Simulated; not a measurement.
**Elastic constants of Li₂ClF: input and output**

Level of theory: DFT PBE, scalar-relativistic, plane waves, PAW.

It can be run as:
```bash
dft run input.yaml --threads 1 --pin off --backend cpu --events-out ev --progress --plain --runs-dir out  # memory cap (--max-ram) not shown
```

Input (bare energies are in eV):
```yaml
crystal:
  lattice:
    - [3.5554532517, 0.0, 0.0]
    - [-1.7777266259, 3.079112838, 0.0]
    - [0.0, 0.0, 5.6804815909]
  atoms:
    - { symbol: Li, position: [0.3333333333, 0.6666666667, 0.42142744] }
    - { symbol: Li, position: [0.6666666667, 0.3333333333, 0.8266534875] }
    - { symbol: Cl, position: [0.3333333333, 0.6666666667, 0.9977145932] }
    - { symbol: F, position: [0.6666666667, 0.3333333333, 0.5042004793] }
basis:
  ecutwfc: 420
kpoints:
  mp_grid: { grid: [9, 9, 4] }
hamiltonian:
  xc: pbe
scf:
  occupations: { method: fixed }
output:
  forces: true
  stress: true
  eigenvalues: true
  polarization: {}
elastic:
  mode: relaxed_ion
  stencil: two_point
```

From the output:
```
--- Elastic constants: 3 strain directions × 2 members + reference (group order 6) ---
  dense FFT box of the reference and of every strained cell: 24×24×40
  strains applied: 11, 33, 23; error gains: componentwise 1.00 (the most a stress slope's error grows in a printed constant), spectral 1.41 (1 for all six strains in a standard setting)
  reference relaxed by the batch: 4 steps; max|allowed force component| 3.52e-4 eV/Å at the deck's positions, 1.56e-5 at the last accepted step, 1.56e-5 by the solve of record
  largest displacement 5.3e-5 Å; the constants are those of the deck's cell at these positions:
  atoms:
    - { symbol: Li, position: [0.33333333333333326, 0.6666666666666666, 0.4214238309868347] }
    - { symbol: Li, position: [0.6666666666666665, 0.3333333333333333, 0.8266618285279608] }
    - { symbol: Cl, position: [0.33333333333333326, 0.6666666666666666, 0.9977052608360117] }
    - { symbol: F, position: [0.6666666666666665, 0.3333333333333333, 0.5042050796491929] }
  C = ∂σ_k/∂η_j (tension-positive GPa; Voigt order 11 22 33 23 13 12):
        42.171     25.839     21.445     -1.464      0.000     -0.000
        25.839     42.171     21.445      1.464     -0.000      0.000
        21.460     21.460     55.320     -0.000     -0.000     -0.000
        -1.468      1.468      0.000      9.144      0.000     -0.000
         0.000     -0.000      0.000      0.000      9.144     -1.468
        -0.000      0.000      0.000     -0.000     -1.464      8.166
  reference stress σ⁰ (GPa):      0.004      0.004     -0.009      0.000      0.000     -0.000
  C* (energy form; C + prestress term) asymmetry max|C*_kj − C*_jk| = 4.249e-3 GPa — a small one proves nothing (zero by symmetry where the batch's group is 432, −43m or m−3m); a large one is finite-difference/SCF noise where every solve ...
  moduli (Voigt/Reuss/Hill, GPa): K = 30.79/30.61/30.70   G = 10.02/9.22/9.62   E = 26.13   ν = 0.358
  mechanically stable: yes (min eigenvalue of sym C = 7.11 GPa)
  e, the proper piezoelectric tensor (elastic.mode: relaxed_ion; C/m²; rows x y z; Voigt order 11 22 33 23 13 12):
      -0.00000    0.00000   -0.00000   -0.00000    0.20416    0.74173
       0.74173   -0.74173   -0.00000    0.20416   -0.00000    0.00000
       0.12167    0.12167   -0.53471    0.00000    0.00000    0.00000
  ±, each entry's uncertainty from the finite density of the strings (C/m²), an estimate: the size of the correction for it that the entry includes:
       0.00000    0.00000    0.00000    0.00000    0.00040    0.00032
       0.00032    0.00032    0.00000    0.00040    0.00000    0.00000
       0.00072    0.00072    0.00080    0.00000    0.00000    0.00000
  the group's symmetry takes up to 5.7e-6 C/m² out of the measured responses: error of the strings' finite density and of the mesh across them, as far as it breaks the symmetry (raise kpoints.mp_grid and any string_points); the largest step ...
  strain η (Voigt 11):  stress-route row diagonal C_11 = 42.17 GPa, energy-path curvature d²(F+E_count+ΔE)/dδ²/Ω₀ = 42.29 GPa
         δ    σ_11 (GPa) F (eV) n_scf n_hpsi n_pw
    -2.000e-3      -0.0814       -2303.7021291      10   27993   1232   relax 5 steps, max|allowed force component| 4.80e-5 eV/Å
     2.000e-3       0.0873       -2303.7021348      10   28090   1236   relax 5 steps, max|allowed force component| 4.83e-5 eV/Å
  strain η (Voigt 33):  stress-route row diagonal C_33 = 55.32 GPa, energy-path curvature d²(F+E_count+ΔE)/dδ²/Ω₀ = 54.83 GPa
         δ    σ_33 (GPa) F (eV) n_scf n_hpsi n_pw
    -2.000e-3      -0.1201       -2303.7021496      10   12695   1236   relax 5 steps, max|allowed force component| 3.52e-6 eV/Å
     2.000e-3       0.1011       -2303.7021270      10   12747   1236   relax 5 steps, max|allowed force component| 2.48e-6 eV/Å
  strain η (Voigt 23):  stress-route row diagonal C_44 = 9.14 GPa, energy-path curvature d²(F+E_count+ΔE)/dδ²/Ω₀ = 9.18 GPa
         δ    σ_23 (GPa) F (eV) n_scf n_hpsi n_pw
    -2.000e-3      -0.0184       -2303.7021534      10   27979   1236   relax 6 steps, max|allowed force component| 2.82e-5 eV/Å
     2.000e-3       0.0182       -2303.7021537      10   28082   1236   relax 6 steps, max|allowed force component| 2.71e-5 eV/Å
--- Formal polarisation (Berry phase): one branch of a lattice of values; only differences between neighbouring runs are physical ---
  axis mesh electronic ionic p = total spread (rad) least overlap resolved gap  δp at fixed H ≤   (phases in cycles; p mod 1; gap in eV; gap and δp judge the states as solved, not the mesh's step, its ...
  b1    9×9×4           0.00000000    10.00000000    10.00000000      0.015180         0.9694        5.2380           8.6e-7
  b2    9×9×4          -0.00000000    10.00000000    10.00000000      0.015180         0.9694        5.2380           8.6e-7
  b3    9×9×4          -0.49572109    14.25762936    13.76190828      0.003261         0.9649        5.2380           6.1e-7
  quantum along a1:   0.05717277 e/Å² =    91.600877 µC/cm²
  quantum along a2:   0.05717277 e/Å² =    91.600877 µC/cm²
  quantum along a3:   0.09134387 e/Å² =   146.349019 µC/cm²
  P = (  0.28586385,   0.49513072,   1.25706600) e/Å² = (  458.004386,   793.286866,  2014.041780) µC/cm²  (mod the quanta)
```

The cell was built by swapping an element in a database structure (itself possibly hypothetical) and relaxing; it need not be the stable form of this composition.

Cost: the PBE elastic-constant run behind this (4 atoms in its input) took 4.1 min (wall time) on one thread (processor not recorded). The program was a development build.
